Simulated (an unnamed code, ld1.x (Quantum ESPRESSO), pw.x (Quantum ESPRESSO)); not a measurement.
## Mo (Z = 42): does the TM potential hold in the solid?

* Element: molybdenum
* Generator: ld1.x (Quantum ESPRESSO) 7.5
* Type: norm-conserving Troullier–Martins (Kleinman–Bylander form)
* Functional: PBE
* Relativity: scalar-relativistic
* Frozen core: [Kr]
* Valence charge: 6
* Reference configuration: 4d5 5s1 5p0
* Partial waves: 5p (bound, empty): rc 2.62 bohr; 4d (bound): rc 1.50 bohr; 5s (bound): rc 2.45 bohr
* Local potential: the s channel
* Core correction: none

Atomic tests: cutoffs needed: 45 Ry and 55 Ry (the cutoffs (Ry, on a coarse ladder) from which the occupation-weighted sum of valence levels, in a spherical-Bessel basis at the reference potential, stays within 10 and 1 mRy of its value at 400 Ry); ghost test: no extra level below or beside the all-electron valence levels (p, d, s, f tested) (spherical-Bessel basis up to 400 Ry, 20 bohr box); largest excitation error: -527 meV (all-electron minus pseudo) for 4d2 5s0 5p0, out of 7 test configurations.

Crystal test: fcc Mo in pw.x 7.5, no spin, 14³ k-points, Fermi–Dirac smearing 0.01 Ry, cutoffs 70/280 Ry. The reference is all-electron LAPW (unnamed code) with the same functional, mesh and smearing; V0 and B0 come from Birch–Murnaghan fits to the pressures at five volumes. Errors are pseudo minus all-electron; Δ is the rms difference of the E(V) curves that follow from these fits, minima aligned, over ±6 % about the mean V0. Mesh and smearing are coarse, so the numbers serve the comparison and aren't converged zero-temperature values; the lattice is a test structure that the element need not adopt.

```tsv
V (Å³/atom)	P all-electron (GPa)	P pseudo (GPa)
15.226	13.93	32.71
15.626	6.76	23.81
16.027	0.44	15.94
16.428	-5.13	8.98
16.828	-10.04	2.83
```

All-electron: a0 = 4.005 Å (V0 = 16.06 Å³/atom), B0 = 235.3 GPa.

Pseudopotential: mean pressure error (GPa): +15.67. The pressure does not cross zero within the volumes sampled, so no fit is given. This is a poor potential for the solid.

Problem. At the middle volume, how do free energy and pressure move when the wave cutoff is lowered (ecutrho kept at four times it)?

Solution.

```
cutoff (Ry)  shift of F (meV/atom)  shift of P (GPa)
         32                 +873.1            -33.72
         42                 +110.3             -6.37
         56                   +4.2             -0.41
```

Input at the middle volume:

```
&control
  calculation='scf', prefix='x', pseudo_dir='./', outdir='./tmp', tstress=.true., disk_io='none'
/
&system
  ibrav=0, nat=1, ntyp=1, ecutwfc=70, ecutrho=280, nbnd=10,
  occupations='smearing', smearing='fd', degauss=0.01
/
&electrons
  conv_thr=1e-09, mixing_beta=0.4, electron_maxstep=70
/
ATOMIC_SPECIES
Mo 1.0 Mo.UPF
CELL_PARAMETERS angstrom
  0.00000000 2.00112437 2.00112437
  2.00112437 0.00000000 2.00112437
  2.00112437 2.00112437 0.00000000
ATOMIC_POSITIONS crystal
Mo 0.0000 0.0000 0.0000
K_POINTS automatic
14 14 14 0 0 0
```

```bash
pw.x < Mo.scf.in > Mo.scf.out
```

Lines of the output:

```
Message from routine setup:
     using ibrav=0 with symmetry is DISCOURAGED, use correct ibrav instead
     lattice parameter (alat)  =       5.3480  a.u.
     unit-cell volume          =     108.1556 (a.u.)^3
     number of electrons       =         6.00
     number of Kohn-Sham states=           10
     kinetic-energy cutoff     =      70.0000  Ry
     charge density cutoff     =     280.0000  Ry
     scf convergence threshold =      1.0E-09
     Exchange-correlation= PBE
     number of k points=   104  Fermi-Dirac smearing, width (Ry)=  0.0100
     iteration #  1     ecut=    70.00 Ry     beta= 0.40
     total energy              =     -16.10233871 Ry
     estimated scf accuracy    <       0.08635707 Ry
     iteration #  2     ecut=    70.00 Ry     beta= 0.40
     total energy              =     -16.10043165 Ry
     estimated scf accuracy    <       0.01445866 Ry
     iteration #  3     ecut=    70.00 Ry     beta= 0.40
     total energy              =     -16.10282955 Ry
     estimated scf accuracy    <       0.00023498 Ry
     iteration #  4     ecut=    70.00 Ry     beta= 0.40
     total energy              =     -16.10287568 Ry
     estimated scf accuracy    <       0.00010079 Ry
     iteration #  5     ecut=    70.00 Ry     beta= 0.40
     total energy              =     -16.10289753 Ry
     estimated scf accuracy    <       0.00001839 Ry
     iteration #  6     ecut=    70.00 Ry     beta= 0.40
     total energy              =     -16.10289966 Ry
     estimated scf accuracy    <       0.00000040 Ry
     iteration #  7     ecut=    70.00 Ry     beta= 0.40
     total energy              =     -16.10289976 Ry
     estimated scf accuracy    <       0.00000015 Ry
     iteration #  8     ecut=    70.00 Ry     beta= 0.40
     total energy              =     -16.10289971 Ry
     estimated scf accuracy    <       0.00000012 Ry
     iteration #  9     ecut=    70.00 Ry     beta= 0.40
     the Fermi energy is    13.4892 ev
!    total energy              =     -16.10289973 Ry
     estimated scf accuracy    <          9.4E-10 Ry
     smearing contrib. (-TS)   =      -0.00546338 Ry
     The total energy is F=E-TS. E is the sum of the following terms:
     one-electron contribution =       9.45172284 Ry
     hartree contribution      =       0.46173815 Ry
     xc contribution           =      -4.18732550 Ry
     ewald contribution        =     -21.82357184 Ry
     convergence has been achieved in   9 iterations
          total   stress  (Ry/bohr**3)                   (kbar)     P=      159.42
     Message from routine punch:
     Nothing written, as per user request (disk_io='none')
```

The run at the middle volume (104 k-points, 9 iterations) took about 15 s on one core of a shared host (Neoverse-V1, 32 threads, 247 GiB, load 10).
